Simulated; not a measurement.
## O started on a Mg site in rocksalt MgO, 64 atoms, charge −1

All numbers come from an electronic-structure code (PAW, plane waves, no spin–orbit coupling) at the single k point (¼, ¼, ¼) without its symmetry partners. The atoms were relaxed with PBEsol in a fixed cell; other functionals are single points on those atoms unless said otherwise. The valence top and gap of the host come from its small cell on a dense mesh, with the band extrema sought between the mesh points, lined up by the mean potential, PBEsol gap 4.62 eV, HSE06 gap 6.46 eV. The charge correction uses an assumed dielectric constant of 9.8.

Cell: a = 8.429 Å, b = 8.429 Å, c = 8.429 Å, α = 90.00°, β = 90.00°, γ = 90.00°.

Nearest atoms after relaxation, from the placed atom (for vacancies from the middle of the vacant sites): O at 2.24 Å, O at 2.24 Å, O at 2.24 Å, O at 2.24 Å, O at 2.24 Å, O at 2.24 Å, Mg at 2.93 Å, Mg at 2.93 Å.

Chemical potentials μ are those of reference phases of the elements at zero temperature by the same functional (the usual solids, diamond for C, grey Sn, and the molecules H2, N2, O2, F2, Cl2, Br2 and S8).

```tsv
functional	E(defect) − E(host) − Σ nμ + q·E_VBM (eV)	monopole (eV)	alignment (eV)	formation energy at E_F = VBM (eV)	moment (μB)	wall time, shared host
PBEsol	10.43	0.25	0.07	10.75	3.0	4.6 s on NVIDIA GB300 (relaxation)
HSE06	12.31	0.25	0.05	12.61	3.0	30 s on NVIDIA GB300
```

(1) How does the monopole term follow by hand for this cubic cell?

HSE06 one-electron levels near the gap (the ten most localised at most), from the host's valence top, not corrected for the charge's images:

| level (eV) | spin | filling | atoms sharing it | element of the atom with most weight |
| --- | --- | --- | --- | --- |
| -0.24 | down | 1.00 | 30.6 | spread |
| -0.24 | down | 1.00 | 30.6 | spread |
| -0.15 | up | 1.00 | 24.6 | spread |
| -0.15 | up | 1.00 | 24.6 | spread |
| -0.04 | down | 1.00 | 13.8 | O |
| -0.04 | down | 1.00 | 13.9 | O |
| 3.51 | down | 0.00 | 2.5 | O |
| 3.51 | down | 0.00 | 2.5 | O |
| 3.51 | down | 0.00 | 2.5 | O |

All elements are taken at their own reference at once; growth conditions shift these energies, within the limits that competing phases set.

One k point and a cell of this size can leave errors of several tenths of an eV in such numbers.

Results:

(1) q²·α·e²/(4πε₀)/(2εL) with the Madelung constant α = 2.837 and e²/4πε₀ = 14.40 eV·Å: 1 × 2.837 × 14.40 / (2 × 9.8 × 8.429) = 0.25 eV.
